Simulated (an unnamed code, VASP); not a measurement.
Two plane-wave programs on InAs

```
CELL_PARAMETERS angstrom
-0.01018 3.04441 3.04441
3.04441 -0.01018 3.04441
3.04441 3.04441 -0.01018
ATOMIC_POSITIONS crystal
In 0.99972 0.99972 0.99972
As 0.25028 0.25028 0.25028
```

Change from the starting cell: shear_111 strain -0.5%.

Alike in both runs: task single point; functional PBE; k mesh 8 × 8 × 8; occupations fermi-dirac, width 0.02 eV; no spin polarisation.

|  | VASP | unnamed code |
| --- | --- | --- |
| version | VASP 6.6.1 | unnamed code |
| potentials or method | VASP PAW PBE potentials, release 64 (In_d, As) | plane waves, PAW |
| plane-wave cutoff (eV) | 520 | 420 |
| valence electrons in the cell | 18 | 28 |

```tsv
	VASP	unnamed code	unnamed code less VASP
pressure (GPa)	2.4	2.3	-0.06
largest component of the traceless stress (GPa)	0.12	0.12	0.000
```

With one functional, cell and mesh, what is left measures potentials, basis and numerics. The two sets of potentials don't hold the same shells in valence.

How long it took:

- unnamed code: 5.3 s of wall time on 4 threads of an Intel Xeon at 2.5 GHz (Skylake/Cascade Lake), started by `dft run input.yaml --threads 4 --pin off --max-ram 4608MiB --backend cpu --events-out ev --progress --plain --runs-dir out`.

Each run was timed once on a host shared with other jobs, which can slow it. A run may also have computed things that aren't shown. The unnamed code was a development build. These times show the scale of the cost.
